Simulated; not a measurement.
**SnS$_{2}$: computed DOS**

```xyz
3
Lattice="0.0000 3.2483 3.2483 3.2483 0.0000 3.2483 3.2483 3.2483 0.0000" Properties=species:S:1:pos:R:3 pbc="T T T"
Sn    0.0000    0.0000    0.0000
S     1.6242    1.6242    1.6242
S     4.8725    4.8725    4.8725
```

The structure comes from a relaxation in the same program, started in the fluorite type, and has space group Fm-3m. Whether it is a known phase or the ground state wasn't checked.

Spin–orbit coupling is left out, though it moves levels of the heavy atoms by tenths of an eV or more.

The calculation used DFT, PBE, all-electron LAPW, scalar-relativistic.

Settings: a Γ-centred 10×10×10 k mesh, Fermi–Dirac smearing of 0.05 eV, basis error target 1 meV/atom, no spin polarisation.

States per eV and cell, averaged over 0.4 eV, from -8.2 to 1.6 eV, with energies (bin centres) from the Fermi level; empty bins are left out. 

```
E (eV)  total
  -8.1   0.06
  -7.7   1.18
  -7.3   0.98
  -6.9   0.86
  -6.5   0.75
  -6.1   0.44
  -5.7   0.28
  -5.3   0.18
  -4.9   0.91
  -4.5   1.93
  -4.1   2.03
  -3.7   2.26
  -3.3   2.94
  -2.9   1.27
  -2.5   1.59
  -2.1   1.39
  -1.7   1.93
  -1.3   2.00
  -0.9   2.28
  -0.5   2.38
  -0.1   3.13
   0.3   2.43
   0.7   1.33
   1.1   0.47
   1.5   0.01
```

Timing: the run behind this (3 atoms in its input) took 23 s of wall time on one thread (processor not recorded). Command: `dft run input.yaml --threads 1 --pin off --max-ram 3072MiB --backend cpu --events-out ev --progress --plain --runs-dir out`. The program was a development build.
